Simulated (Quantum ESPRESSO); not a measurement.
TiP: zone-centre phonons under several settings

```
Ti P
1.0
     0.00000    2.77530    2.77530
     2.77530    0.00000    2.77530
     2.77530    2.77530    0.00000
Ti P
1 1
Direct
  0.50000 0.50000 0.50000
  0.25000 0.25000 0.25000
```

The cell was built by a generator and needn't be a form met in nature.

All runs used Quantum ESPRESSO 7.5; k mesh 7 × 7 × 7; relaxed cell; no spin polarisation; cutoff 612 eV; occupations cold, width 0.2 eV.

```csv
level,potentials,volume (Å³/atom),lowest optical mode without the field (cm⁻¹)
LDA,GBRV 1.5 LDA,?,?
PBE,GBRV 1.5 PBE,21.37,367
PBEsol,GBRV 1.5 PBEsol,20.67,383
BLYP,GBRV 1.5 PBE,22.34,349
PW91,GBRV 1.5 PBE,21.35,367
revPBE,GBRV 1.5 PBE,21.70,358
vdW-DF-cx,GBRV 1.5 PBE,20.85,380
```

Question: What stands in the row left open?

Answer: Volume 20.16 Å³/atom; lowest optical mode without the field 394 cm⁻¹.

Caveats: the mesh is thin for the phonons of a metal; the potentials were made for another functional, which shifts forces and pressure (some runs).

For the row left open. Caveat: the mesh is thin for the phonons of a metal.

Timing: 7 timed runs behind this needed 2.5 to 6.9 min of wall time each (median 2.6 min), on one thread of Arm Neoverse V2. For example: PBE phonon run, 2.5 min; vdW-DF-cx phonon run, 6.9 min. The times give a sense of scale, and aren't a controlled comparison. The hosts were shared with other jobs, which can slow a run.
